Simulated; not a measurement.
Computed properties of TiAs

```yaml
crystal:
  lattice:
    - [3.19512, 0.00000, 0.00000]
    - [0.00000, 3.19512, 0.00000]
    - [0.00000, 0.00000, 3.19512]
  atoms:
    - { symbol: Ti, position: [0.00000, 0.00000, 0.00000] }
    - { symbol: As, position: [0.50000, 0.50000, 0.50000] }
```

Atom numbers follow the list: Ti1, As2.

The cell was built from the CsCl type and relaxed in the same program, and has space group Pm-3m; it needn't be a known or the stable phase.

Spin polarisation is left out, and whether a magnetic state lies lower isn't shown here.

Methods: DFT, PBE, all-electron LAPW, scalar-relativistic; DFT, PBE, PAW with the program's default frozen-core files, scalar-relativistic.

For LAPW: a Γ-centred 12×12×12 k mesh, Fermi–Dirac smearing of 0.03 eV, basis error target 0.25 meV/atom, no spin polarisation. PAW takes a cutoff of 420 eV at this cell. The runs share mesh, smearing and spin set-up. Values come from LAPW unless marked.

```yaml
Band_gap: "none: with an odd electron count and no spin polarisation the bands can't all be full, a metal in this set-up (spin order or a larger cell could open a gap)"
Density_of_states_at_the_Fermi_level_0.2_eV_bin: 2.82 states/eV per cell
Löwdin_charges_with_0.11_e_of_the_cell_spilling_out_of_the_atomic_basis_so_their_sizes_and_signs_hang_on_that_basis: Ti1 0.52, As2 -0.41 e
Bader_charges_from_the_PAW_run: Ti1 +1.17, As2 -1.17 e
Volume_per_atom: 110.1 bohr³
Pressure_at_this_cell: 0.00 GPa
```

Of two timed runs behind this (inputs of 2 atoms), the shorter took 26 s of wall time and the longer 47 s, on one thread of Arm Neoverse N1. Launch command: `dft run input.yaml --threads 1 --pin off --max-ram 2048MiB --backend cpu --events-out ev --progress --plain --runs-dir out`. The hosts were shared, and the program was a development build.
